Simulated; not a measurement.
Theory: DFT PBE, scalar-relativistic, plane waves, PAW. All cells share a 420 eV cutoff and Γ-centred k meshes spaced at most about 0.3 Å⁻¹ (about 0.25 or finer for metals, 2π included). No spin polarisation.

These are static total energies at zero pressure.

**Question.** Order these relaxed structures of TaMo2Au2 by energy, lowest first, with the energy over the lowest of them.
A.

Space group P-3m1 (No. 164). a = 2.990 Å, b = 2.990 Å, c = 11.285 Å, α = 90.00°, β = 90.00°, γ = 120.00°
```json
{"atom": "Ta", "site": "1a", "symmetry": "-3m.", "x": "0.0000", "y": "0.0000", "z": "0.0000"}
{"atom": "Mo", "site": "2d", "symmetry": "3m.", "x": "0.6667", "y": "0.3333", "z": "0.4188"}
{"atom": "Au", "site": "2d", "symmetry": "3m.", "x": "0.6667", "y": "0.3333", "z": "0.7922"}
```

B.

Space group P4/mbm (No. 127). a = 7.064 Å, b = 7.064 Å, c = 3.533 Å, α = 90.00°, β = 90.00°, γ = 90.00°
```json
{"atom": "Ta", "site": "2a", "symmetry": "4/m..", "x": "0.0000", "y": "0.0000", "z": "0.0000"}
{"atom": "Mo", "site": "4h", "symmetry": "m.2m", "x": "0.1654", "y": "0.6654", "z": "0.5000"}
{"atom": "Au", "site": "4g", "symmetry": "m.2m", "x": "0.3661", "y": "0.8661", "z": "0.0000"}
```

C.

Space group I4/mmm (No. 139). a = 3.830 Å, b = 3.830 Å, c = 12.747 Å, α = 90.00°, β = 90.00°, γ = 90.00°
| atom | site | symmetry | x | y | z |
| --- | --- | --- | --- | --- | --- |
| Ta | 2a | 4/mmm | 0.0000 | 0.0000 | 0.0000 |
| Mo | 4e | 4mm | 0.5000 | 0.5000 | 0.0875 |
| Au | 4d | -4m2 | 0.0000 | 0.5000 | 0.2500 |

**Answer.** A (0 meV/atom), C (260 meV/atom), B (295 meV/atom). Counting all near atoms (those within 1.25 times the shortest distance at each site; a plus sign parts nearer from farther groups): A has Ta 12, Mo 3+9, Au 12; C has Ta 8, Mo 1, Au 8; B has Ta 4+8, Mo 6+5, Au 9. All come from invented guesses. Even the lowest of the cells shown lies +0.22 eV/atom against the elements.

These runs have no spin–orbit coupling, which can matter for Au and Ta. Cells relaxed within their symmetry can be saddle points. Some structure types and database cells were kept out of the candidates from the start, so a known form may be missing.
